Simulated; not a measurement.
Trial structure of AlB2N3, not yet relaxed:

```cif
data_structure
_symmetry_space_group_name_H-M 'C2'
_symmetry_Int_Tables_number 5
_cell_length_a 7.7260
_cell_length_b 4.4569
_cell_length_c 3.8195
_cell_angle_alpha 90.000
_cell_angle_beta 109.702
_cell_angle_gamma 90.000
_cell_volume 123.82
loop_
_atom_site_label
_atom_site_type_symbol
_atom_site_symmetry_multiplicity
_atom_site_Wyckoff_symbol
_atom_site_fract_x
_atom_site_fract_y
_atom_site_fract_z
_atom_site_occupancy
Al1 Al 2 a 0.00000 0.33328 0.00000 1
B1 B 4 c 0.66667 0.33328 0.00000 1
N1 N 2 a 0.00000 0.66668 0.00000 1
N2 N 4 c 0.66667 0.66668 0.00000 1
```

The calculation used DFT PBE, scalar-relativistic, plane waves, PAW. Cutoff 420 eV; k points 4×4×6 on the computed 6-atom cell (Γ-centred); Gaussian smearing, width 0.10 eV; no spin polarisation.

Formation energies are uncorrected and refer to the elements' standard structures at the same level (N₂ as a molecule).

Problem. How far from equilibrium is it?

Solution. The pressure is 54.9 GPa (the mean over three directions, positive in compression), the largest force is 16.09 eV/Å, and the energy is −0.07 eV/atom against the elements. The shortest distance is 1.49 Å, so close that the PAW spheres overlap strongly and these values are rough.

Problem. Is it a good guess?

Solution. A rough one: relaxing gains about 0.93 eV/atom in 23 ionic steps and ends at −1.001 eV/atom on the finer mesh. The symmetry stays C2 (No. 5). The volume per atom grows by 16.3 %, from 10.3 to 12.0 Å³. The shortest distance goes from 1.49 Å (Al–N and B–N) to 1.47 Å (B–N). Conventional cell: a = 8.153 Å, b = 4.695 Å, c = 4.088 Å, β = 113.0°. Al has 3 N at 1.79 Å; B is surrounded by 3 N at 1.47 Å; N on a site of symmetry 2 is surrounded by 2 B at 1.47 Å and 1 Al at 1.79 Å; 1 more site not described.

The last run used a 6×6×6 mesh for its 6-atom cell and Gaussian smearing of 0.02 eV. No dispersion correction is applied, so the spacing and binding between layers, chains or molecules are poorly described. The relaxation can't lower the symmetry of the start, and the grade says only how near the guess is to its own end. A structure relaxed within its symmetry needn't be a true minimum. Another cell of AlB2N3 relaxed alike, in P-1, lies 56 meV/atom lower, so this cell isn't the stable form at this level.

Wall time of the runs, where recorded: PBE single point (6 atoms), 4.4 s; PBE cell relaxation (3 runs, 6 to 12 atoms), 63 s to 4.9 min each. They ran on one thread of Arm Neoverse V1. Launch command: `dft run input.yaml --threads 1 --pin off --max-ram 2560MiB --backend cpu --events-out ev --progress --plain --runs-dir out`. Each time covers all that its run computed. The hosts were shared, and the program was a development build.
